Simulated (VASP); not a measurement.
TbS:

```
Tb S
1.0
     0.00000    3.02980    3.02980
     3.02980    0.00000    3.02980
     3.02980    3.02980    0.00000
Tb S
1 1
Direct
  0.00000 0.00000 0.00000
  0.25000 0.25000 0.25000
```

The cell comes from a database or a generator and needn't be the stable form of this composition.

Program: VASP 6.6.1. Alike in all runs: task single point; potentials or basis VASP PAW PBE potentials, release 64 (Tb, S); cell as given; k mesh 5 × 5 × 5; cutoff (eV) 520; smearing gaussian 0.05 eV.

Question: Order these runs on this cell by their pressure, lowest first.
A. level r2SCAN+U; spin collinear, ferromagnetic start; U Tb f U = 2 eV
B. level LDA+U; spin off; U Tb f U = 8 eV
C. level LDA+U; spin collinear, random start; U Tb f U = 4 eV

Answer: C (-1.1 GPa), B (0.5 GPa), A (3.7 GPa).

Caveats: the PAW data sets were made with another functional, which shifts forces and pressure a little; the magnetic or orbital state may not be the lowest (some runs); U without spin polarisation on a metal has little footing (some runs).

Not every run made on this cell is shown here.

Wall-clock times with 2 atoms in the input: LDA+U single point (2 runs), 44 to 80 s each on one MPI rank of Intel Xeon Platinum 8175M (Skylake/Cascade Lake); r2SCAN+U single point, 8 min on one MPI rank of AMD EPYC 7R43 (Zen 3). Each time covers all that its run computed. The hosts were shared with other jobs, which can slow a run.
